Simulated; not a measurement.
All numbers below come from DFT PBE, scalar-relativistic, plane waves, PAW. Settings: cutoff 420 eV, Γ-centred meshes spaced at most about 0.3 Å⁻¹, and about 0.25 Å⁻¹ or finer for metals (2π included), Gaussian smearing. No spin polarisation.

All energies are static (0 K, no zero-point motion).

Compare these two cells of Cd3Cl2, each relaxed at this level.

A.

```yaml
crystal:
  lattice:
    - [3.24444, -6.33651, 0.00000]
    - [3.24444, 6.33651, 0.00000]
    - [0.00000, 0.00000, 6.41828]
  atoms:
    - { symbol: Cd, position: [0.39378, 0.10622, 0.75000] }
    - { symbol: Cd, position: [0.10622, 0.39378, 0.25000] }
    - { symbol: Cd, position: [0.60622, 0.89378, 0.25000] }
    - { symbol: Cd, position: [0.89378, 0.60622, 0.75000] }
    - { symbol: Cd, position: [0.50000, 0.50000, 0.50000] }
    - { symbol: Cd, position: [0.00000, 0.00000, 0.00000] }
    - { symbol: Cl, position: [0.31688, 0.68312, 0.87051] }
    - { symbol: Cl, position: [0.18312, 0.81688, 0.37051] }
    - { symbol: Cl, position: [0.68312, 0.31688, 0.12949] }
    - { symbol: Cl, position: [0.81688, 0.18312, 0.62949] }
```

B.

```yaml
crystal:
  lattice:
    - [2.73605, 1.57966, 12.01188]
    - [-2.73605, 1.57966, 12.01188]
    - [0.00000, -3.15932, 12.01188]
  atoms:
    - { symbol: Cd, position: [0.36630, 0.13370, 0.75000] }
    - { symbol: Cd, position: [0.13370, 0.75000, 0.36630] }
    - { symbol: Cd, position: [0.75000, 0.36630, 0.13370] }
    - { symbol: Cd, position: [0.25000, 0.63370, 0.86630] }
    - { symbol: Cd, position: [0.86630, 0.25000, 0.63370] }
    - { symbol: Cd, position: [0.63370, 0.86630, 0.25000] }
    - { symbol: Cl, position: [0.29933, 0.29933, 0.29933] }
    - { symbol: Cl, position: [0.20067, 0.20067, 0.20067] }
    - { symbol: Cl, position: [0.79933, 0.79933, 0.79933] }
    - { symbol: Cl, position: [0.70067, 0.70067, 0.70067] }
```

Question: Which form is favoured at zero pressure, and by what margin per atom?

Answer: B is lower, by 57 meV/atom. A has space group Cmce (No. 64), 26.4 Å³/atom and no gap on its mesh; B has space group R-3c (No. 167), 31.1 Å³/atom and no gap. Counting Cl atoms around Cd (those within 1.25 times the shortest such distance or 1.15 times the sum of covalent radii; a plus sign parts nearer from farther groups; the shortest distance is added where it is long for a bond; a slash parts the counts of unlike sites), A has Cd 4/2+6 from 3.3 Å and B has Cd 2. In A, around Cd on a site of symmetry 2 lie 4 Cl at 2.84–2.97 Å, 2 Cd at 2.92 Å and 2 Cd at 3.24 Å; Cd on a site of symmetry 2/m is surrounded by 4 Cd at 2.92 Å and 2 Cl at 3.32 Å; Cl has 4 Cd at 2.84–2.97 Å and 1 Cd at 3.32 Å. In B, Cd has 2 Cl at 2.75 Å and 4 Cd at 2.95 Å; Cl has 3 Cd at 2.75 Å. Both come from invented guesses. The lowest form computed isn't among them: it has space group P-1 (No. 2), 30.4 Å³/atom and lies 12 meV/atom below the best shown.

No dispersion correction is applied, so the spacing and binding between layers, chains or molecules are poorly described (R-3c), and this can change margins and order among such cells. Cells relaxed within their symmetry can be saddle points. Some candidate types were left out of the draw beforehand, so a known form may be missing.
